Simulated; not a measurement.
## Ga2S3: Ga-71 NMR of the central transition

Cell: a COD entry, its atoms then relaxed with PBE in this cell.

```
Ga S
1.0
     5.55350   -3.19750    0.00000
     5.55350    3.19750    0.00000
    -3.63392    0.00000    6.00742
Ga S
4 6
Direct
  0.63867 0.44424 0.12423
  0.44424 0.63867 0.62423
  0.26789 0.13225 0.11579
  0.13225 0.26789 0.61579
  0.90800 0.07650 0.98040
  0.07650 0.90800 0.48040
  0.43731 0.23967 0.50258
  0.23967 0.43731 0.00258
  0.59523 0.75881 0.00981
  0.75881 0.59523 0.50981
```

Atom numbers follow the list; atoms alike are taken as one site, whose name carries the number of the first.

The numbers come from a DFT calculation (r2SCAN, plane waves and PAW, scalar-relativistic, 500 eV cutoff, Γ-centred 8×8×7 k-points, Fermi–Dirac smearing 0.02 eV).

Ga-71 has I = 3/2 and Q = 107.0 mb (Pyykkö 2018); at 35.2 T its Larmor frequency is ν₀ = 458.3 MHz. Only the quadrupole interaction is simulated: positions count from each site's isotropic chemical shift, and J coupling is left out, as are shift anisotropy and dipolar coupling, which fast spinning averages.

**Question.** What does the Ga-71 spectrum (fast magic-angle spinning) show for each site?

**Answer.** 

```json
{"site": "Ga1", "first shell": "4 S at 2.21–2.34 Å", "C_Q (MHz)": "-14.5", "η": "0.33", "P_Q (MHz)": "14.7", "δ_QIS (ppm)": "-25.8", "breadth (kHz)": "27.3"}
{"site": "Ga3", "first shell": "4 S at 2.21–2.34 Å", "C_Q (MHz)": "-15.2", "η": "0.17", "P_Q (MHz)": "15.3", "δ_QIS (ppm)": "-27.9", "breadth (kHz)": "28.7"}
```

δ_QIS = −(ν_Q²/30ν₀²)[I(I+1) − 3/4](1 + η²/3) × 10⁶ ppm with ν_Q = 3|C_Q|/[2I(2I−1)]; it falls as 1/B₀² in ppm, and the breadth as 1/B₀ in kHz.

The broadest static pattern spans 77 kHz. The table holds for spinning faster than that; slower spinning leaves sidebands.

At Ga1 and Ga3 V_zz points along its shortest bond, to S (within 4°) in each case.

The largest force is 0.3 eV/Å, so the atoms aren't at the calculated equilibrium and relaxing them would move these values.

Timing: the run behind this (10 atoms in its input) needed 63 s (wall time) on 4 threads of Intel Xeon Platinum 8488C (Sapphire Rapids), with a peak memory of 2 GiB. Command: `dft run input.yaml --threads 4 --pin off --max-ram 8192MiB --backend cpu --events-out ev --progress --plain --runs-dir out`. The host was shared, and the program was a development build.
